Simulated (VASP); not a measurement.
# SiSnF2 in VASP: further runs, part 2 of 2

VASP 6.6.1.

**4. Single point, PBE+D3(BJ) (strain along x +0.020, atoms relaxed)**

Contents of INCAR:

```
ALGO = Fast ; DIPOL = 0.5 0.5 0.498
EDIFF = 1E-6 ; ENCUT = 520
GGA = PE ; IDIPOL = 3
ISIF = 2 ; ISMEAR = 0
IVDW = 12 ; LASPH = True
LCHARG = False ; LDIPOL = True
LREAL = False ; LWAVE = False
NBANDS = 24 ; NELM = 100
PREC = Accurate ; SIGMA = 0.02
```

Contents of KPOINTS:

```
k-points
0
Gamma
  9 9 1
```

Contents of POSCAR:

```
SiSnF2
1.0
    4.5319624950      0.0000000000      0.0000000000
   -2.2659812475      3.8478378919      0.0000000000
    0.0000000000      0.0000000000     32.0000000000
Si Sn F
1 1 2
Direct
    0.3324111242      0.6648222484      0.5104219911
    0.6678896795      0.3357793591      0.4900081568
    0.3313111393      0.6626222785      0.5616165362
    0.6683880570      0.3367761140      0.4292033158
```

Potentials or basis: VASP PAW PBE potentials, release 64 (Si, Sn_d, F).

Launch:

```
cat potpaw_PBE.64/Si/POTCAR potpaw_PBE.64/Sn_d/POTCAR potpaw_PBE.64/F/POTCAR > POTCAR
mpirun -np 1 vasp_std > vasp.out
```

OUTCAR:

```text
EDIFF = 1E-6
   ENCUT = 520
   GGA = PE
   ISIF = 2
   ISMEAR = 0
   IVDW = 12
   LASPH = True
   LREAL = False
   NELM = 100
   PREC = Accurate
 IVDW          = 12

 ion  position               nearest neighbor table
   1  0.332  0.665  0.510-   3 1.64   2 2.66   2 2.68   2 2.68
   2  0.668  0.336  0.490-   4 1.95   1 2.66   1 2.68   1 2.68
   3  0.331  0.663  0.562-   1 1.64
   4  0.668  0.337  0.429-   2 1.95

  Warning from LATTYP: Monoclinic adjustment (A1->A3, A2->A1, A3->A2)!
  LATTYP: Found a base centered orthorhombic cell.
[... 861 lines left out ...]
  --------------------------------------------------------------------------------------
  -------------------------------------------------------------------------------------
  Total      -0.77503    -0.26341     0.51935     0.00000    -0.00132     0.00000
  in kB      -2.22524    -0.75630     1.49113     0.00000    -0.00378     0.00000
  external pressure =       -0.50 kB  Pullay stress =        0.00 kB

 VOLUME and BASIS-vectors are now :
 -----------------------------------------------------------------------------
  energy-cutoff  :      520.00
  volume of cell :      558.02
      direct lattice vectors                 reciprocal lattice vectors
     4.531962495  0.000000000  0.000000000     0.220654959  0.129943104  0.000000000
    -2.265981248  3.847837892  0.000000000     0.000000000  0.259886208  0.000000000
     0.000000000  0.000000000 32.000000000     0.000000000  0.000000000  0.031250000

 POSITION                                       TOTAL-FORCE (eV/Angst)
 -----------------------------------------------------------------------------------
      0.00000      2.55813     16.33350        -0.000000      0.001575     -0.182545
      2.26598      1.29202     15.68026         0.000000     -0.002999      0.157283
      0.00000      2.54966     17.97173         0.000000      0.000952      0.184665
      2.26598      1.29586     13.73451         0.000000      0.000473     -0.159403
 -----------------------------------------------------------------------------------
    total drift:                               -0.000000     -0.001003     -0.001614

  FREE ENERGIE OF THE ION-ELECTRON SYSTEM (eV)
  ---------------------------------------------------
  free  energy   TOTEN  =       -18.9443274566 eV

  energy  without entropy=      -18.9443274566  energy(sigma->0) =      -18.94432746

 vacuum level on the upper side and lower side of the slab         0.538         2.207
```

OSZICAR:

```text
N       E                     dE             d eps       ncg     rms          rms(c)
DAV:   1     0.286894276245E+03    0.28689E+03   -0.11988E+04  1408   0.950E+02
DAV:   2     0.329265437184E+02   -0.25397E+03   -0.24351E+03  1808   0.232E+02
[... 17 lines left out ...]
RMM:  20    -0.186104025812E+02   -0.73412E-05   -0.55111E-07  1114   0.481E-03    0.725E-04
RMM:  21    -0.186104084457E+02   -0.58645E-05   -0.46661E-07  1070   0.386E-03    0.823E-04
RMM:  22    -0.186104113083E+02   -0.28626E-05   -0.58306E-07  1056   0.412E-03    0.287E-04
RMM:  23    -0.186104125658E+02   -0.12575E-05   -0.97289E-07   917   0.453E-03    0.231E-04
RMM:  24    -0.186104138741E+02   -0.13083E-05   -0.16421E-06  1120   0.580E-03    0.292E-04
RMM:  25    -0.186104139504E+02   -0.76318E-07   -0.16995E-06   824   0.580E-03
   1 F= -.18944327E+02 E0= -.18944327E+02  d E =-.452022E-11
```

stdout:

```text
POSCAR found type information on POSCAR SiSnF
 POSCAR found :  3 types and       4 ions
 scaLAPACK will be used
 LDA part: xc-table for (Slater+PW92), standard interpolation
 POSCAR, INCAR and KPOINTS ok, starting setup
 FFT: planning ... GRIDC
 FFT: planning ... GRID_SOFT
 FFT: planning ... GRID
 WAVECAR not read
 entering main loop
```

Run time: 7.5 min. Hardware: 1 thread of AMD EPYC 9R45 (Zen 5), shared host; peak memory 0.83 GiB.

What came out:

```
Free energy                : -18.9443 eV
Largest force              : 0.185 eV/Å
Band gap on the k mesh     : 0.23 eV, direct
Dispersion energy per atom : -0.083 eV
```

Forces in eV/Å, atoms in the order of the input:
```
Si   0.000  0.002 -0.183
Sn   0.000 -0.003  0.157
F    0.000  0.001  0.185
F    0.000  0.000 -0.159
```

Caveat: spin-orbit coupling is left out, which moves the levels of the heavy elements.

**5. Overview**

```tsv
cell	k mesh	smearing	gap on the mesh (eV)	largest force (eV/Å)
P3m1, 136.53 Å³/atom	6 × 6 × 1	gaussian 0.1 eV	0.41	0.19
P3m1, 115.47 Å³/atom	6 × 6 × 1	gaussian 0.1 eV	0.33	1.10
strain along x +0.020, atoms relaxed	9 × 9 × 1	gaussian 0.02 eV	0.23	0.18
```

Alike in all rows: task single point; level PBE+D3(BJ); potentials or basis VASP PAW PBE potentials, release 64 (Si, Sn_d, F); no spin polarisation; cutoff (eV) 520.

Caveats: spin-orbit coupling is left out, which moves the levels of the heavy elements.

Total energies depend on the potentials used, so only differences within one code and one set of settings carry meaning.
